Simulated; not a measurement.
The calculation used DFT PBE, scalar-relativistic, plane waves, PAW. Cutoff 420 eV, Γ-centred meshes of about 0.25 Å⁻¹ or finer for metals and 0.3 Å⁻¹ for insulators (2π included), Gaussian smearing. No spin polarisation.

These relaxed cells of Al3Ru2 both derive from the bcc lattice, more or less distorted, and differ in how Al and Ru are arranged on its sites.

Cell 1.

Space group I4/mmm (No. 139). a = 3.100 Å, b = 3.100 Å, c = 14.369 Å, α = 90.00°, β = 90.00°, γ = 90.00°
| atom | site | symmetry | x | y | z |
| --- | --- | --- | --- | --- | --- |
| Al | 4e | 4mm | 0.0000 | 0.0000 | 0.1940 |
| Al | 2a | 4/mmm | 0.0000 | 0.0000 | 0.0000 |
| Ru | 4e | 4mm | 0.5000 | 0.5000 | 0.1059 |

Cell 2.

Space group P4/m (No. 83). a = 6.706 Å, b = 6.706 Å, c = 3.092 Å, α = 90.00°, β = 90.00°, γ = 90.00°
| atom | site | symmetry | x | y | z |
| --- | --- | --- | --- | --- | --- |
| Al | 4j | m.. | 0.3922 | 0.8288 | 0.0000 |
| Al | 1a | 4/m.. | 0.0000 | 0.0000 | 0.0000 |
| Al | 1d | 4/m.. | 0.5000 | 0.5000 | 0.5000 |
| Ru | 4k | m.. | 0.6959 | 0.8785 | 0.5000 |

Problem. Which of the two orders is favoured, and by what margin per atom?

Solution. Cell 1 (I4/mmm) is lower; cell 2 (P4/m) lies 55 meV/atom higher. Cell 1, 13.8 Å³/atom, no gap on its mesh: Al on a site of symmetry 4mm is surrounded by 4 Ru at 2.53 Å, 5 Al at 2.72–2.79 Å, 1 Ru at 2.88 Å and 4 Al at 3.10 Å; around Al on a site of symmetry 4/mmm lie 8 Ru at 2.67 Å, 2 Al at 2.79 Å and 4 Al at 3.10 Å; Ru has 8 Al at 2.53–2.67 Å, 1 Al at 2.88 Å and 5 Ru at 3.04–3.10 Å. Cell 2, 13.9 Å³/atom, no gap on its mesh: Al on a site of symmetry m is surrounded by 6 Ru at 2.55–2.58 Å, 4 Al at 2.71–2.87 Å, 2 Al at 3.09 Å and 2 Al at 3.28 Å; around Al on a site of symmetry 4/m lie 8 Ru at 2.69 Å, 4 Al at 2.87 Å and 2 Al at 3.09 Å; Al on a second site of symmetry 4/m is surrounded by 8 Al at 2.79 Å, 4 Ru at 2.86 Å and 2 Al at 3.09 Å; Ru is surrounded by 8 Al at 2.55–2.69 Å, 1 Al at 2.86 Å and 5 Ru at 3.09–3.11 Å.

Trial moments fell under 0.15 μB along the way in P4/m; another start might hold them. With atoms moved at random, cell 1 and cell 2 came back. Other orderings may lie lower.

Wall times, where recorded: PBE single point (10 atoms), 39 s on one thread; PBE cell relaxation (2 runs, 5 to 10 atoms), 99 s to 2.5 min each on one thread; PBE phonon run, 7.5 min on 3 threads. They ran on Intel Xeon Platinum 8488C (Sapphire Rapids). Launch command of the longest: `dft run input.yaml --threads 3 --pin off --max-ram 7680MiB --backend cpu --events-out ev --progress --plain --runs-dir out`. Each time covers all that its run computed. The hosts were shared, and the program was a development build.
